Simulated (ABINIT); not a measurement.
# Si3S (Im-3m) in ABINIT: notebook

One crystal, Si3S, is run at these levels: LDA, PBE+D2; tasks: single point.

Everything below comes from runs of ABINIT 10.8.3 (patched build). Logs are shortened: lines on timing, memory, paths and dates and some standing lists are left out, and cuts for length are marked. The log counts tension as positive stress, the text compression.

### 1 The structure

The structure is cubic, space group Im-3m (No. 229). The conventional cell has a = 5.051 Å, b = 5.051 Å, c = 5.051 Å, α = 90.00°, β = 90.00°, γ = 90.00°. Si (site symmetry 4/mmm) has 4 Si at 2.53 Å and 2 S at 2.53 Å as nearest neighbours. S (site symmetry m-3m) is surrounded by 6 Si at 2.53 Å.

The cell was built by a generator and needn't be a form met in nature.

### 2 Single point, LDA

run.abi

```
# Pseudopotentials
pp_dirpath "./"
pseudos "Si.upf, S.upf"

# Structure
acell 4.3742596735 4.3742596735 4.3742596735 Angstrom
rprim
    -0.5773502692     0.5773502692     0.5773502692
     0.5773502692    -0.5773502692     0.5773502692
     0.5773502692     0.5773502692    -0.5773502692
ntypat 2
znucl 14 16
natom 4
typat 1 1 1 2
xred
     0.0000000000     0.5000000000     0.5000000000
     0.5000000000     0.0000000000     0.5000000000
     0.5000000000     0.5000000000     0.0000000000
     0.0000000000     0.0000000000     0.0000000000

# Plane-wave basis
ecut 21.0

# k points
kptopt 1
ngkpt 6 6 6
nshiftk 1
shiftk 0.0 0.0 0.0

# Exchange and correlation
ixc 7

# Bands and occupations
nband 13
occopt 3
tsmear 0.05 eV

# SCF cycle
nstep 100
tolvrs 1.0e-10

# Output
iomode 3
prtwf 0
prtden 0
prteig 0
prtebands 0
enunit 2
```

Potentials or basis: PseudoDojo NC SR LDA v0.4 stringent.

The run is started by

```bash
abinit run.abi > log 2>&1
```

run.abo:

```text
.Version 10.8.3 of ABINIT
 Symmetries : space group Im -3 m (#229); Bravais cI (body-center cubic)
================================================================================
 Values of the parameters that define the memory need of the present run
     intxc =       0    ionmov =       0      iscf =       7    lmnmax =       6
     lnmax =       6     mgfft =      36  mpssoang =       3    mqgrid =    3001
     natom =       4  nloc_mem =       1    nspden =       1   nspinor =       1
    nsppol =       1      nsym =      48    n1xccc =    2501    ntypat =       2
    occopt =       3   xclevel =       1
       mpw =        2016          nfft =       46656          nkpt =          16
================================================================================
================================================================================

--------------------------------------------------------------------------------
------------- Echo of variables that govern the present computation ------------
--------------------------------------------------------------------------------
 -outvars: echo values of preprocessed input variables --------
            acell      8.2661527865E+00  8.2661527865E+00  8.2661527865E+00 Bohr
              amu      2.80855000E+01  3.20660000E+01
             ecut      2.10000000E+01 Hartree
           enunit           2
              ixc           7
         kptrlatt        6    0    0      0    6    0      0    0    6
          kptrlen      4.95969167E+01
            natom           4
            nband          13
            ngfft          36      36      36
             nkpt          16
            nstep         100
             nsym          48
           ntypat           2
           occopt           3
           prtden           0
        prtebands           0
           prteig           0
            prtwf           0
            rprim     -5.7735026920E-01  5.7735026920E-01  5.7735026920E-01
                       5.7735026920E-01 -5.7735026920E-01  5.7735026920E-01
                       5.7735026920E-01  5.7735026920E-01 -5.7735026920E-01
          spgroup         229
           tolvrs      1.00000000E-10
           tsmear      1.83746611E-03 Hartree
            typat      1  1  1  2
           xangst      2.5254800000E+00  4.5382715127E-17 -4.5382715127E-17
                       4.5382715127E-17  2.5254800000E+00 -4.5382715127E-17
                      -7.9045218628E-17  1.1720211626E-17  2.5254800000E+00
                       0.0000000000E+00  0.0000000000E+00  0.0000000000E+00
            xcart      4.7724655365E+00  8.5760902440E-17 -8.5760902440E-17
                       8.5760902440E-17  4.7724655365E+00 -8.5760902440E-17
                      -1.4937381477E-16  2.2147990110E-17  4.7724655365E+00
                       0.0000000000E+00  0.0000000000E+00  0.0000000000E+00
             xred     -1.3329150696E-17  5.0000000000E-01  5.0000000000E-01
                       5.0000000000E-01 -1.3329150696E-17  5.0000000000E-01
                       5.0000000000E-01  5.0000000000E-01 -1.3329150696E-17
                       0.0000000000E+00  0.0000000000E+00  0.0000000000E+00
[... 131 lines left out ...]
    2     -0.00000000000000    -0.00000000000000    -0.00000000000000
    3     -0.00000000000000    -0.00000000000000    -0.00000000000000
    4     -0.00000000000000    -0.00000000000000    -0.00000000000000
 frms,max,avg= 0.0000000E+00 0.0000000E+00   0.000E+00  0.000E+00  0.000E+00 h/b

 cartesian forces (eV/Angstrom) at end:
    1     -0.00000000000000    -0.00000000000000    -0.00000000000000
    2     -0.00000000000000    -0.00000000000000    -0.00000000000000
    3     -0.00000000000000    -0.00000000000000    -0.00000000000000
    4     -0.00000000000000    -0.00000000000000    -0.00000000000000
 frms,max,avg= 0.0000000E+00 0.0000000E+00   0.000E+00  0.000E+00  0.000E+00 e/A
 length scales=  8.266152786518  8.266152786518  8.266152786518 bohr
              =  4.374259673500  4.374259673500  4.374259673500 angstroms
 Fermi (or HOMO) energy (hartree) =   0.26967   Average Vxc (hartree)=  -0.39305
 Eigenvalues (hartree) for nkpt=  16  k points:
 kpt#   1, nband= 13, wtk=  0.00463, kpt=  0.0000  0.0000  0.0000 (reduced coord)
  -0.30234   -0.05457    0.07480    0.07480    0.07480    0.13145    0.13145    0.15683
   0.15683    0.15683    0.31762    0.31762    0.31762
      occupation numbers for kpt#   1
   2.00000    2.00000    2.00000    2.00000    2.00000    2.00000    2.00000    2.00000
   2.00000    2.00000    0.00000    0.00000    0.00000
 prteigrs : prtvol=0 or 1, do not print more k-points.

 Fermi (or HOMO) energy (eV) =   7.33811   Average Vxc (eV)= -10.69549
 Eigenvalues (   eV  ) for nkpt=  16  k points:
 kpt#   1, nband= 13, wtk=  0.00463, kpt=  0.0000  0.0000  0.0000 (reduced coord)
  -8.22707   -1.48492    2.03530    2.03530    2.03530    3.57707    3.57707    4.26769
   4.26769    4.26769    8.64288    8.64288    8.64288
 prteigrs : prtvol=0 or 1, do not print more k-points.

--- !EnergyTerms
iteration_state     : {dtset: 1, }
comment             : Components of total free energy in Hartree
kinetic             :  8.52105881678649E+00
hartree             :  1.32206825486377E+00
xc                  : -7.85838286053457E+00
Ewald energy        : -2.45431070652743E+01
psp_core            :  1.18633845195531E+00
local_psp           : -5.92310113903241E+00
non_local_psp       :  3.44864471850951E+00
internal            : -2.38464808227262E+01
'-kT*entropy'       : -5.93310441804317E-04
total_energy        : -2.38470741331680E+01
total_energy_eV     : -6.48911945074177E+02
band_energy         :  7.36506922332468E-01
...

 Cartesian components of stress tensor (hartree/bohr^3)
  sigma(1 1)=  1.69067331E-04  sigma(3 2)=  0.00000000E+00
  sigma(2 2)=  1.69067331E-04  sigma(3 1)=  0.00000000E+00
  sigma(3 3)=  1.69067331E-04  sigma(2 1)=  0.00000000E+00

-Cartesian components of stress tensor (GPa)         [Pressure= -4.9741E+00 GPa]
- sigma(1 1)=  4.97413261E+00  sigma(3 2)=  0.00000000E+00
- sigma(2 2)=  4.97413261E+00  sigma(3 1)=  0.00000000E+00
- sigma(3 3)=  4.97413261E+00  sigma(2 1)=  0.00000000E+00

== END DATASET(S) ==============================================================
================================================================================

 -outvars: echo values of variables after computation  --------
            acell      8.2661527865E+00  8.2661527865E+00  8.2661527865E+00 Bohr
           etotal     -2.3847074133E+01
            fcart     -0.0000000000E+00 -0.0000000000E+00 -0.0000000000E+00
                      -0.0000000000E+00 -0.0000000000E+00 -0.0000000000E+00
                      -0.0000000000E+00 -0.0000000000E+00 -0.0000000000E+00
                      -0.0000000000E+00 -0.0000000000E+00 -0.0000000000E+00
            rprim     -5.7735026920E-01  5.7735026920E-01  5.7735026920E-01
                       5.7735026920E-01 -5.7735026920E-01  5.7735026920E-01
                       5.7735026920E-01  5.7735026920E-01 -5.7735026920E-01
           strten      1.6906733086E-04  1.6906733086E-04  1.6906733086E-04
                       0.0000000000E+00  0.0000000000E+00  0.0000000000E+00
           xangst      2.5254800000E+00  4.5382715127E-17 -4.5382715127E-17
                       4.5382715127E-17  2.5254800000E+00 -4.5382715127E-17
                      -7.9045218628E-17  1.1720211626E-17  2.5254800000E+00
                       0.0000000000E+00  0.0000000000E+00  0.0000000000E+00
             xred     -1.3329150696E-17  5.0000000000E-01  5.0000000000E-01
                       5.0000000000E-01 -1.3329150696E-17  5.0000000000E-01
                       5.0000000000E-01  5.0000000000E-01 -1.3329150696E-17
                       0.0000000000E+00  0.0000000000E+00  0.0000000000E+00
 Calculation completed.
```

Wall time 13 s (1 thread of Arm Neoverse V1, shared host); peak memory 0.06 GiB.

What came out:

```yaml
Free_energy: -648.9119 eV
Pressure: -5.0 GPa
Band_gap_on_the_k_mesh: none (metal or under the smearing width)
Valence_electrons_inside_the_program's_atomic_spheres: Si 1.71; S 3.94
```

Levels at points of the mesh, in eV from the Fermi level:
```tsv
k point	band 7	band 8	band 9	band 10	band 11	band 12
(0.00, 0.00, 0.00)	-3.76	-3.07	-3.07	-3.07	1.30	1.30
(0.50, 0.00, 0.00)	-2.44	-1.56	-0.49	-0.03	1.81	2.75
(0.50, 0.50, 0.50)	-1.23	-1.23	-1.23	0.57	4.89	4.89
```

Caveat: the cutoff is short for stress, so the pressure is rough.

### 3 Single point, PBE+D2 (cell strained at random)

run.abi

```
pp_dirpath "./"
pseudos "Si.upf, S.upf"

acell 3*1.0
rprim
    -4.8585709041     4.6627348063     4.9079683450
     4.7869635120    -4.6363636783     4.8099917146
     4.8477163172     4.6255109811    -4.8815972169
ntypat 2
znucl 14 16
natom 4
typat 1 1 1 2
xcart
     4.8173399146    -0.0054263486    -0.0358027512
    -0.0054272934     4.6441228937     0.0131855640
    -0.0358036960     0.0131855640     4.8589800298
     0.0000000000     0.0000000000     0.0000000000
chkprim 0
chksymtnons 0
tolsym 1.0e-6

ecut 26.0

kptopt 1
ngkpt 6 6 6
nshiftk 1
shiftk 0.0 0.0 0.0

ixc 11
vdw_xc 5

nband 13
occopt 3
tsmear 0.05 eV

nstep 100
tolvrs 1.0e-10

iomode 3
prtwf 0
prtden 0
prteig 0
prtebands 0
enunit 1
```

Potentials or basis: PseudoDojo NC SR PBE v0.4.1 standard.

The run is started by

```bash
abinit run.abi > log 2>&1
```

Wall time 2.8 min (1 thread of Intel Xeon Platinum 8259CL at 2.50GHz (Skylake/Cascade Lake), shared host); peak memory 0.13 GiB.

It converged, with:

```
Free energy                                           : -646.2854 eV
Pressure                                              : -2.3 GPa
Band gap on the k mesh                                : none (metal or under the smearing width)
Valence electrons inside the program's atomic spheres : Si 1.67; S 3.91
```

Stress tensor (GPa, compression positive):
```
-4.67  0.17  0.65
 0.17  3.13 -0.25
 0.65 -0.25 -5.31
```

Levels at points of the mesh, in eV from the Fermi level:
| k point | band 7 | band 8 | band 9 | band 10 | band 11 | band 12 |
| --- | --- | --- | --- | --- | --- | --- |
| (0.00, 0.00, 0.00) | -3.37 | -3.28 | -2.95 | -2.82 | 1.32 | 1.42 |
| (0.50, 0.00, 0.00) | -2.40 | -1.39 | -0.46 | 0.35 | 1.90 | 2.69 |
| (0.00, 0.50, 0.00) | -2.63 | -1.71 | -0.77 | -0.34 | 1.82 | 3.10 |
| (0.50, 0.50, 0.00) | -2.35 | -1.38 | -0.36 | 0.38 | 1.94 | 2.67 |
| (0.00, 0.00, 0.50) | -2.37 | -1.38 | -0.39 | 0.35 | 1.94 | 2.70 |
| (0.50, 0.00, 0.50) | -2.48 | -1.66 | -0.60 | -0.14 | 1.81 | 2.93 |
| (0.00, 0.50, 0.50) | -2.46 | -1.39 | -0.53 | 0.28 | 1.89 | 2.76 |
| (0.50, 0.50, 0.50) | -1.62 | -1.11 | -0.86 | 0.75 | 4.64 | 4.91 |

Caveat: pairwise dispersion overbinds metals, which lowers pressure and volume.
